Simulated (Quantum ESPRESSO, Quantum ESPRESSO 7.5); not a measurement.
**black phosphorene, 3 layers, AB stacking, stepped through the field along the normal**

What law, if any, do the results for black phosphorene, 3 layers, AB stacking follow against the field along the normal?

Program: Quantum ESPRESSO 7.5. Level of theory: plane-wave DFT, PBE, GBRV ultrasoft pseudopotentials (geometry by pw.x at PBE-D3(BJ), GBRV ultrasoft). Results are calculated unless marked as measured.

### Step 1. The structure

The cell holds 12 atoms: 12 P. Cell: a = 4.620 Å, b = 3.300 Å, c = 30.120 Å, α = 90.0°, β = 90.0°, γ = 90.0°. It derives from P. Vacuum lies along c.

Coordinates:

```cif
data_structure
_symmetry_space_group_name_H-M 'P 1'
_symmetry_Int_Tables_number 1
_cell_length_a 4.6200
_cell_length_b 3.3000
_cell_length_c 30.1200
_cell_angle_alpha 90.000
_cell_angle_beta 90.000
_cell_angle_gamma 90.000
_cell_volume 459.21
loop_
_atom_site_label
_atom_site_type_symbol
_atom_site_fract_x
_atom_site_fract_y
_atom_site_fract_z
_atom_site_occupancy
P1 P 0.09000 0.00000 0.28220 1
P2 P 0.41000 0.50000 0.28552 1
P3 P 0.59000 0.50000 0.35325 1
P4 P 0.91000 0.00000 0.35657 1
P5 P 0.09000 0.50000 0.46282 1
P6 P 0.41000 0.00000 0.46614 1
P7 P 0.59000 0.00000 0.53386 1
P8 P 0.91000 0.50000 0.53718 1
P9 P 0.09000 0.00000 0.64343 1
P10 P 0.41000 0.50000 0.64675 1
P11 P 0.59000 0.50000 0.71448 1
P12 P 0.91000 0.00000 0.71780 1
```

Set-up: Cell and atoms are relaxed without a field with a D3(BJ) correction and then held. Sawtooth field with dipole correction, 17 Å of vacuum in the starting cell, Fermi-Dirac smearing of 0.002 Ry; bands along a path at each field.

Members -0.05, 0.1, -0.1, 0.2, -0.2, 0.3 and -0.3 took the same steps and show in the table alone.

### Step 2. Relaxing cell and ions of the reference

What the set-up leaves free in this member is relaxed.

Contents of ref.relax.in:

```
&control
  prefix = 'ref.relax'
  outdir = './out'
  pseudo_dir = './pseudo'
  nstep = 80
  forc_conv_thr = 0.0004
  calculation = 'vc-relax'
  etot_conv_thr = 1e-06
/
&system
  ibrav = 0
  nat = 12
  ntyp = 1
  ecutwfc = 50
  ecutrho = 250
  vdw_corr = 'grimme-d3'
  dftd3_version = 4
  occupations = 'smearing'
  smearing = 'fd'
  degauss = 0.004
/
&electrons
  conv_thr = 1e-09
  mixing_beta = 0.4
  electron_maxstep = 120
  mixing_mode = 'plain'
/
&ions
/
&cell
  cell_dofree = '2Dxy'
  press_conv_thr = 0.3
/
ATOMIC_SPECIES
  P   30.9738  p_pbe_v1.5.uspp.F.UPF
CELL_PARAMETERS angstrom
  4.62000000000000 0.00000000000000 0.00000000000000
  0.00000000000000 3.30000000000000 0.00000000000000
  0.00000000000000 0.00000000000000 30.12000000000000
ATOMIC_POSITIONS crystal
  P   0.090000000000 0.000000000000 0.282204515272
  P   0.410000000000 0.500000000000 0.285524568393
  P   0.590000000000 0.500000000000 0.353253652058
  P   0.910000000000 0.000000000000 0.356573705179
  P   0.090000000000 0.500000000000 0.462815405046
  P   0.410000000000 0.000000000000 0.466135458167
  P   0.590000000000 0.000000000000 0.533864541833
  P   0.910000000000 0.500000000000 0.537184594954
  P   0.090000000000 0.000000000000 0.643426294821
  P   0.410000000000 0.500000000000 0.646746347942
  P   0.590000000000 0.500000000000 0.714475431607
  P   0.910000000000 0.000000000000 0.717795484728
K_POINTS automatic
  8 8 1 0 0 0
```

Launch:

```bash
$ OMP_NUM_THREADS=1 mpirun -n 4 pw.x -nk 4 -in ref.relax.in > ref.relax.out
```

What it wrote:

```text
Program PWSCF v.7.5 starts
[citation notice left out]

     Parallel version (MPI & OpenMP), running on       4 processor cores
     Number of MPI processes:                 4
     Threads/MPI process:                     1

     MPI processes distributed on     1 nodes
[...]
Current dimensions of program PWSCF are:
     Max number of different atomic species (ntypx) = 10
     Max number of k-points (npk) =  40000
     Max angular momentum in pseudopotentials (lmaxx) =  4
     Message from routine setup:
     using ibrav=0 with symmetry is DISCOURAGED, use correct ibrav instead

     K-points division:     npool     =       4
     Subspace diagonalization in iterative solution of the eigenvalue problem:
     a serial algorithm will be used

     G-vector sticks info
     --------------------
     sticks:   dense  smooth     PW     G-vecs:    dense   smooth      PW
     Sum        1073     871    259               206731   147983   23833

     Using Slab Decomposition

     bravais-lattice index     =            0
     lattice parameter (alat)  =       8.7305  a.u.
     unit-cell volume          =    3098.8994 (a.u.)^3
     number of atoms/cell      =           12
     number of atomic types    =            1
     number of electrons       =        60.00
     number of Kohn-Sham states=           36
     kinetic-energy cutoff     =      50.0000  Ry
     charge density cutoff     =     250.0000  Ry
     scf convergence threshold =      1.0E-09
     mixing beta               =       0.4000
     number of iterations used =            8  plain     mixing
     energy convergence thresh.=      1.0E-06
     force convergence thresh. =      4.0E-04
     press convergence thresh. =      3.0E-01
     Exchange-correlation=  SLA  PW   PBX  PBC
                           (   1   4   3   4   0   0   0)
     nstep                     =           80

     celldm(1)=   8.730535  celldm(2)=   0.000000  celldm(3)=   0.000000
     celldm(4)=   0.000000  celldm(5)=   0.000000  celldm(6)=   0.000000

     crystal axes: (cart. coord. in units of alat)
               a(1) = (   1.000000   0.000000   0.000000 )
               a(2) = (   0.000000   0.714286   0.000000 )
               a(3) = (   0.000000   0.000000   6.519481 )

     reciprocal axes: (cart. coord. in units 2 pi/alat)
               b(1) = (  1.000000  0.000000  0.000000 )
               b(2) = (  0.000000  1.400000  0.000000 )
               b(3) = (  0.000000  0.000000  0.153386 )

     PseudoPot. # 1 for P  read from file:
     ./pseudo/p_pbe_v1.5.uspp.F.UPF
     Pseudo is Ultrasoft + core correction, Zval =  5.0
     Generated by new atomic code, or converted to UPF format
     Using radial grid of  903 points,  6 beta functions with:
                l(1) =   0
                l(2) =   0
                l(3) =   1
                l(4) =   1
                l(5) =   2
                l(6) =   2
     Q(r) pseudized with  8 coefficients,  rinner =    1.300   1.300   1.300
                                                       1.300   1.300

     atomic species   valence    mass     pseudopotential
     P                 5.00    30.97380     P ( 1.00)

      4 Sym. Ops., with inversion, found

   Cartesian axes

     site n.     atom                  positions (alat units)
         1        P      tau(   1) = (   0.0900000   0.0000000   1.8398268  )
         2        P      tau(   2) = (   0.4100000   0.3571429   1.8614719  )
         3        P      tau(   3) = (   0.5900000   0.3571429   2.3030303  )
         4        P      tau(   4) = (   0.9100000   0.0000000   2.3246753  )
         5        P      tau(   5) = (   0.0900000   0.3571429   3.0173160  )
         6        P      tau(   6) = (   0.4100000   0.0000000   3.0389610  )
         7        P      tau(   7) = (   0.5900000   0.0000000   3.4805195  )
         8        P      tau(   8) = (   0.9100000   0.3571429   3.5021645  )
         9        P      tau(   9) = (   0.0900000   0.0000000   4.1948052  )
        10        P      tau(  10) = (   0.4100000   0.3571429   4.2164502  )
        11        P      tau(  11) = (   0.5900000   0.3571429   4.6580087  )
        12        P      tau(  12) = (   0.9100000   0.0000000   4.6796537  )

     --------------------------------------------
     DFT-D3 Dispersion Correction (3-body terms):
     --------------------------------------------
       Reference C6 values for interpolation:

         atom   Coordination number   C6
         P          0.000           383.38
         P          0.995           361.25
         P          2.010           351.11
         P          2.986           303.38

       Values used:

         atom   Coordination number  R0_AB[au]  C6      C8
         P          3.647            3.309    303.38  16807.34
         P          3.677            3.309    303.38  16807.27
         P          3.750            3.309    303.38  16807.16
         P          3.751            3.309    303.38  16807.16
         P          3.754            3.309    303.38  16807.16
         P          3.753            3.309    303.38  16807.16
         P          3.753            3.309    303.38  16807.16
         P          3.754            3.309    303.38  16807.16
         P          3.751            3.309    303.38  16807.16
         P          3.750            3.309    303.38  16807.16
         P          3.677            3.309    303.38  16807.27
         P          3.647            3.309    303.38  16807.34

         Molecular C6 ( Ry / a.u.^6 ) =     43686.81

     number of k points=    25  Fermi-Dirac smearing, width (Ry)=  0.0040
                       cart. coord. in units 2pi/alat
        k(    1) = (   0.0000000   0.0000000   0.0000000), wk =   0.0312500
        k(    2) = (   0.0000000   0.1750000   0.0000000), wk =   0.0625000
        k(    3) = (   0.0000000   0.3500000   0.0000000), wk =   0.0625000
        k(    4) = (   0.0000000   0.5250000   0.0000000), wk =   0.0625000
        k(    5) = (   0.0000000  -0.7000000   0.0000000), wk =   0.0312500
        k(    6) = (   0.1250000   0.0000000   0.0000000), wk =   0.0625000
        k(    7) = (   0.1250000   0.1750000   0.0000000), wk =   0.1250000
        k(    8) = (   0.1250000   0.3500000   0.0000000), wk =   0.1250000
        k(    9) = (   0.1250000   0.5250000   0.0000000), wk =   0.1250000
        k(   10) = (   0.1250000  -0.7000000   0.0000000), wk =   0.0625000
[...]
k(   25) = (  -0.5000000  -0.7000000   0.0000000), wk =   0.0312500

     Dense  grid:   206731 G-vectors     FFT dimensions: (  45,  32, 288)

[...]
density =      1.36676 g/cm^3

CELL_PARAMETERS (angstrom)
   4.573555757   0.000000000   0.000000000
   0.000000000   3.278122716   0.000000000
   0.000000000   0.000000000  30.120000000

ATOMIC_POSITIONS (crystal)
P                0.0877027304       -0.0000000000        0.2845666334
P                0.4131192942        0.5000000000        0.2842741777
P                0.5861657082        0.5000000000        0.3547910264
P                0.9127878144       -0.0000000000        0.3545005367
P                0.0872198927        0.5000000000        0.4648930167
P                0.4138364007        0.0000000000        0.4646132896
P                0.5861635993        0.0000000000        0.5353867104
P                0.9127801073        0.5000000000        0.5351069833
P                0.0872121856       -0.0000000000        0.6454994633
P                0.4138342918        0.5000000000        0.6452089736
P                0.5868807058        0.5000000000        0.7157258223
P                0.9122972696       -0.0000000000        0.7154333666

[...]
NEW-OLD atomic charge density approx. for the potential
     New effective cutoffs (rho, wfc):  254.59   50.98

     negative rho (up, down):  1.970E-04 0.000E+00

     total cpu time spent up to now is      628.5 secs

     per-process dynamical memory:   252.0 Mb

[...]
!    total energy              =    -186.46086357 Ry
[...]
Total force =     0.014861     Total SCF correction =     0.000016
[...]
number of bfgs steps    =   3
[...]
new trust radius        =       0.0312591249 bohr
[...]
!    total energy              =    -186.46154449 Ry
[...]
Total force =     0.016261     Total SCF correction =     0.000006
[...]
number of bfgs steps    =   4
[...]
WARNING: bfgs curvature condition failed, Theta= 0.957
     new trust radius        =       0.0344196139 bohr
[...]
Total force =     0.003641     Total SCF correction =     0.000007
[...]
number of bfgs steps    =  26
[...]
new trust radius        =       0.0071829633 bohr
[...]
Self-consistent Calculation

     iteration #  1     ecut=    50.00 Ry     beta= 0.40
     Davidson diagonalization with overlap
     ethr =  1.00E-06,  avg # of iterations =  3.0

     Threshold (ethr) on eigenvalues was too large:
     Diagonalizing with lowered threshold

     Davidson diagonalization with overlap
     ethr =  3.86E-08,  avg # of iterations =  5.4

     negative rho (up, down):  1.735E-04 0.000E+00

     total cpu time spent up to now is     5068.9 secs

     total energy              =    -186.47400129 Ry
     estimated scf accuracy    <       0.00000950 Ry

[...]
iteration # 10     ecut=    50.00 Ry     beta= 0.40
[...]
negative rho (up, down):  1.741E-04 0.000E+00

[...]
End of self-consistent calculation

          k = 0.0000 0.0000 0.0000 ( 18389 PWs)   bands (ev):

   -13.9246 -13.7787 -13.6845 -11.4099 -11.0842 -10.8534  -7.3679  -7.2716
    -7.2290  -5.0203  -4.5631  -4.0566  -3.4960  -3.3212  -3.0929  -2.9866
    -2.9117  -2.5905  -2.2645  -2.1427  -2.0716  -0.8873  -0.6729  -0.5685
    -0.3721  -0.2585  -0.1435   0.8335   1.5480   1.9716   2.1845   2.6521
     2.6720   2.8980   2.8997   3.1075

          k = 0.0000 0.1743 0.0000 ( 18416 PWs)   bands (ev):

   -13.7376 -13.5924 -13.4991 -11.2163 -10.8915 -10.6614  -7.5257  -7.4492
    -7.4280  -4.8578  -4.4040  -3.9101  -3.5198  -3.3281  -3.3248  -3.1928
    -2.9581  -2.9356  -2.8401  -2.8302  -2.8294  -1.1792  -1.1107  -1.0021
    -0.7837  -0.5579  -0.0312   0.9277   1.5003   1.9074   2.1416   2.7826
     3.0361   3.9924   4.0911   4.2152

          k = 0.0000 0.3487 0.0000 ( 18538 PWs)   bands (ev):

   -13.1813 -13.0388 -12.9482 -10.6379 -10.3161 -10.0885  -8.2666  -8.2016
    -8.1930  -4.8944  -4.6889  -4.5617  -4.3914  -3.9531  -3.6897  -3.6458
    -3.6159  -3.5074  -2.8411  -2.4872  -2.3844  -1.6969  -1.3471  -1.0215
    -0.5982  -0.3397   0.1517   0.7660   0.9834   1.0149   2.4124   2.4926
     2.8080   2.9366   3.4740   3.7052

          k = 0.0000 0.5230 0.0000 ( 18584 PWs)   bands (ev):

   -12.2730 -12.1357 -12.0507  -9.6831  -9.6255  -9.5195  -9.4678  -9.3672
    -9.1443  -6.7359  -6.4546  -6.2609  -3.7304  -3.6100  -3.5447  -3.5329
    -3.3517  -3.0401  -2.1064  -1.8457  -1.7628  -1.4023  -1.0702  -0.8491
    -0.7502  -0.4880  -0.1977  -0.1662   0.0526   0.2400   2.1593   2.2468
     2.5538   3.0486   3.2633   3.3198

          k = 0.0000-0.6973 0.0000 ( 18566 PWs)   bands (ev):

   -11.0541 -11.0532 -10.9282 -10.9250 -10.8529 -10.8517  -8.3696  -8.3694
    -8.0647  -8.0645  -7.8506  -7.8505  -3.3263  -3.3237  -3.1411  -3.1376
    -3.0691  -3.0688  -1.3396  -1.3313  -1.2545  -1.2503  -1.2476  -1.2437
    -0.9028  -0.9021  -0.6102  -0.6088  -0.3269  -0.3263   2.6670   2.6675
     2.8102   2.8144   2.8470   2.8555

          k = 0.1350 0.0000 0.0000 ( 18361 PWs)   bands (ev):

   -13.8289 -13.6849 -13.5929 -11.4323 -11.1444 -10.9565  -7.5661  -7.5033
    -7.4819  -5.0274  -4.7947  -4.7480  -3.3661  -3.3041  -2.8947  -2.8574
    -2.4868  -2.4263  -2.1871  -2.0677  -1.9994  -0.5842  -0.4045  -0.3069
    -0.1471  -0.0647   0.2606   0.2729   1.0079   1.4920   2.5063   2.8797
     2.9933   3.0827   3.1129   3.5643

[...]
the Fermi energy is     2.0268 ev

!    total energy              =    -186.47400343 Ry
     estimated scf accuracy    <          2.7E-12 Ry
     smearing contrib. (-TS)   =      -0.00036251 Ry
     internal energy E=F+TS    =    -186.47364092 Ry

     The total energy is F=E-TS. E is the sum of the following terms:
     one-electron contribution =   -2088.26528157 Ry
     hartree contribution      =    1061.35194326 Ry
     xc contribution           =     -71.01410965 Ry
     ewald contribution        =     911.74266148 Ry
     DFT-D3 Dispersion         =      -0.28885443 Ry

     convergence has been achieved in  10 iterations

     negative rho (up, down):  1.741E-04 0.000E+00

     Forces acting on atoms (cartesian axes, Ry/au):

     atom    1 type  1   force =    -0.00098321    0.00000000   -0.00000214
     atom    2 type  1   force =     0.00054801    0.00000000    0.00019720
     atom    3 type  1   force =    -0.00049805    0.00000000   -0.00016760
     atom    4 type  1   force =     0.00095338    0.00000000    0.00003137
     atom    5 type  1   force =    -0.00089775    0.00000000    0.00005422
     atom    6 type  1   force =     0.00035254    0.00000000    0.00045940
     atom    7 type  1   force =    -0.00035254    0.00000000   -0.00045940
     atom    8 type  1   force =     0.00089775    0.00000000   -0.00005422
     atom    9 type  1   force =    -0.00095338    0.00000000   -0.00003137
     atom   10 type  1   force =     0.00049805    0.00000000    0.00016760
     atom   11 type  1   force =    -0.00054801    0.00000000   -0.00019720
     atom   12 type  1   force =     0.00098321    0.00000000    0.00000214

     Total force =     0.002697     Total SCF correction =     0.000004

     Computing stress (Cartesian axis) and pressure

     negative rho (up, down):  1.741E-04 0.000E+00
          total   stress  (Ry/bohr**3)                   (kbar)     P=        0.08
   0.00000336   0.00000000   0.00000191            0.49        0.00        0.28
   0.00000000   0.00000043   0.00000000            0.00        0.06        0.00
   0.00000191   0.00000000  -0.00000211            0.28        0.00       -0.31

     Energy error            =      2.3E-05 Ry
     Gradient error          =      9.8E-04 Ry/Bohr
     Cell gradient error     =      4.9E-01 kbar

     number of scf cycles    =  28
     number of bfgs steps    =  27

     enthalpy           old  =    -186.4739805472 Ry
     enthalpy           new  =    -18
```

Elapsed: 1.6 h, on 4 MPI ranks of Arm Neoverse V1, shared host; peak memory 1.7 GiB; 6.6 h of CPU time.

Step by step (22 of 32):

```tsv
step	energy less that of the first step (eV)	largest force (eV/Å)	volume (Å³)
1	0.0000	1.0742	459.21
2	-0.1929	0.7799	457.34
4	-0.3586	0.1461	451.58
5	-0.3679	0.1807	449.93
7	-0.3915	0.1929	445.82
8	-0.4087	0.1834	442.38
10	-0.4460	0.1956	430.68
11	-0.4547	0.1789	427.32
13	-0.4702	0.1107	425.54
14	-0.4728	0.1044	426.93
16	-0.4766	0.0913	428.84
17	-0.4791	0.0899	428.87
19	-0.4865	0.1605	426.57
20	-0.4937	0.2074	424.63
22	-0.5198	0.2172	421.41
23	-0.5299	0.1564	423.06
25	-0.5362	0.0479	426.95
26	-0.5366	0.0354	427.17
28	-0.5374	0.0253	426.94
29	-0.5375	0.0102	426.85
31	-0.5375	0.0011	426.91
32	-0.5369	0.0011	426.91
```

```tsv
cell as run	before	after	change
a (Å)	4.620	4.279	-7.4 %
b (Å)	3.300	3.312	+0.4 %
```

The atoms that moved most (Å, along periodic axes as changes of fractional coordinates times the final cell, across vacuum about the mean position):

```tsv
atom	dx	dy	dz	length
P10	0.059	0.000	-0.380	0.385
P3	-0.059	0.000	0.380	0.385
P1	-0.056	0.000	0.369	0.373
P12	0.056	0.000	-0.369	0.373
P4	0.059	0.000	0.280	0.286
P9	-0.059	0.000	-0.280	0.286
P2	0.055	0.000	0.269	0.275
P11	-0.055	0.000	-0.269	0.275
```

 The last row is no step: it is a fresh SCF in the final cell with a new plane-wave basis, +1 meV from the row before.

This step gave:

- free energy: -2537.1076 eV
- energy at zero smearing: -2537.1051 eV
- Fermi energy: 2.027 eV

[end of part 1 of 4]

[Logs are printed without paths, hosts, clocks, repeated set-up lines and the standing remarks that a program may print on its own settings, such as how far it seeks lower states.]

[Hosts, paths, dates, database ids (printed as entryN), source tags and the programs' standing remarks are cut or masked in the printed files.]

[Maps of the electrostatic potential energy from the unnamed code leave out the sawtooth potential of an applied field or a dipole correction, so their vacuum need not be flat; planar profiles and work functions include it.]
